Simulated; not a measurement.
**SrFI: the cell at several levels of theory**

One table from this session's results is given with a row withheld; the runs are named, their logs left out.

The runs shown are made with an electronic-structure code. PAW datasets, plane waves, zero pressure. No spin polarisation and no zero-point or thermal motion; the cell was built from a prototype and may be hypothetical.

### The system as given

The sheet's in-plane cell has a = 3.692 Å, b = 3.692 Å (γ = 120.0°), and its outermost atoms lie 3.60 Å apart along the normal. Near Sr stand 3 F at 2.79 Å and 3 I at 2.79 Å; near F stand 3 Sr at 2.79 Å; near I stand 3 Sr at 2.79 Å.

Structure file:

```
Sr F I
1.0
     3.69172    0.00000    0.00000
    -1.84586    3.19713    0.00000
     0.00000    0.00000   18.00000
Sr F I
1 1 1
Direct
  0.33333 0.66667 0.50000
  0.66667 0.33333 0.60013
  0.66667 0.33333 0.39987
```
Two periodic directions, a and b.

The first run:

input.yaml

```yaml
crystal:
  lattice:
    - [3.69172363, 0.0, 0.0]
    - [-1.845861815, 3.1971264473, 0.0]
    - [0.0, 0.0, 18.0]
  atoms:
    - { symbol: Sr, position: [0.3333333333, 0.6666666667, 0.5] }
    - { symbol: F, position: [0.6666666667, 0.3333333333, 0.6001254878] }
    - { symbol: I, position: [0.6666666667, 0.3333333333, 0.3998745122] }
  periodic: [true, true, false]
kpoints:
  mp_grid: { grid: [12, 12, 1] }
hamiltonian:
  xc: pbe
scf:
  occupations: { method: fermi_dirac, width: 0.02 }
relax:
  f_tol: 0.005
  cell: {}
output:
  write_density: true
  write_potential: true
  elf: true
  volumetric_format: npy
```

Started as:

```bash
dft run input.yaml --threads 4 --pin off --max-ram 5529MiB --backend cpu --events-out ev --progress --plain --runs-dir out
```

Steps of the session up to this table: PBE: cell and atoms; Relaxing with r2SCAN; Relaxing with PBEsol; LDA: cell and atoms; HSE06: cell and atoms.

One of the session's tables, all rows but one given; the rest of the session is left out.

| level | a (Å) | area (Å²/atom) |
| --- | --- | --- |
| PBE | 4.108 | 4.873 |
| r2SCAN | 4.091 | 4.831 |
| PBEsol | ? | ? |
| LDA | 3.965 | 4.539 |
| HSE06 | 4.091 | 4.831 |

**Question.** Estimate the row for PBEsol.

**Answer.** a (Å): 4.033; area (Å²/atom): 4.696. In the column «a (Å)» it lies between LDA (3.965) and r2SCAN (4.091).

In words: From the start to the first minimum the area moved by +23.8 %. LDA gives the smallest cell and PBE the largest; they differ by 7.3 % in area, a mean of 3.6 % in length. The meshes differ: PBE 12×12×1, r2SCAN 6×6×1, PBEsol 6×6×1, LDA 6×6×1, HSE06 6×6×1.

Limits of these values: Warnings in the runs' records: xc potential rough in thin density, slab cell height set.

Wall times with 3 atoms in the input: PBEsol relaxation, 13 s; LDA relaxation, 17 s; r2SCAN relaxation, 33 s; PBE relaxation, 57 s; HSE06 relaxation, 7.2 min. They ran on 4 threads of Arm Neoverse V2. The times give a sense of scale, and aren't a controlled comparison. The hosts were shared with other jobs. The program was a development build.
